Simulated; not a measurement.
A relaxed cell of FeOsC6N6 is given with its symmetry left out. The cell was found from a structure generator's guess, not taken from experiment.

All numbers below come from DFT PBE, scalar-relativistic, plane waves, PAW. Cutoff 420 eV, Γ-centred mesh, Gaussian smearing, collinear spin.

```yaml
crystal:
  lattice:
    - [0.00000, 5.07771, 5.07771]
    - [5.07771, 0.00000, 5.07771]
    - [5.07771, 5.07771, 0.00000]
  atoms:
    - { symbol: Fe, position: [0.50000, 0.50000, 0.50000] }
    - { symbol: Os, position: [0.00000, 0.00000, 0.00000] }
    - { symbol: C, position: [0.80048, 0.19952, 0.19952] }
    - { symbol: C, position: [0.19952, 0.80048, 0.19952] }
    - { symbol: C, position: [0.19952, 0.19952, 0.80048] }
    - { symbol: C, position: [0.19952, 0.80048, 0.80048] }
    - { symbol: C, position: [0.80048, 0.19952, 0.80048] }
    - { symbol: C, position: [0.80048, 0.80048, 0.19952] }
    - { symbol: N, position: [0.68535, 0.31465, 0.31465] }
    - { symbol: N, position: [0.31465, 0.68535, 0.31465] }
    - { symbol: N, position: [0.31465, 0.31465, 0.68535] }
    - { symbol: N, position: [0.31465, 0.68535, 0.68535] }
    - { symbol: N, position: [0.68535, 0.31465, 0.68535] }
    - { symbol: N, position: [0.68535, 0.68535, 0.31465] }
```

The zero of energy is the elements' standard structures at the same level (N₂ as a molecule); no fitted shifts are applied.

Task: Find its symmetry and describe it.

Result: Fm-3m (No. 225). Conventional cell: a = 10.155 Å. Around Fe lie 6 N at 1.88 Å; Os is surrounded by 6 C at 2.03 Å; C is surrounded by 1 N at 1.17 Å and 1 Os at 2.03 Å; N has 1 C at 1.17 Å and 1 Fe at 1.88 Å.

Task: How far does it lie from the elements in energy?

Result: +0.29 eV/atom. A positive value: parting into the elements would lower its energy.

Task: Is it a metal?

Result: Yes, bands cross the Fermi level on the 6×6×6 mesh.

Task: Which magnetic moments does it keep?

Result: 0.14 μB per atom net, the space between the atoms included; by site: Fe -1.0; Os -0.4 μB.

Task: From what recipe could a structure generator have reached it?

Result: One such recipe: cyanide-bridged rock-salt net of two metals, 0 guest cations a cell (Fm-3m, No. 225). Other recipes can lead to the same cell.

The last run used collinear spin, a 6×6×6 mesh for its 14-atom cell and Gaussian smearing of 0.10 eV. Spin–orbit coupling, which can matter for Os, is left out. The reference form of C is held partly by dispersion forces, which this level lacks. The magnetic state reached may not be the lowest. A structure relaxed within its symmetry needn't be a true minimum.

Wall times with 14 atoms in the input, where recorded: PBE single point, 26 s; PBE cell relaxation (2 runs), 95 s to 1.9 min each. They ran on one thread of Intel Xeon Platinum 8488C (Sapphire Rapids). Launch command: `dft run input.yaml --threads 1 --pin off --max-ram 2560MiB --backend cpu --events-out ev --progress --plain --runs-dir out`. The times give a sense of scale, and aren't a controlled comparison. The hosts were shared with other jobs. The program was a development build.
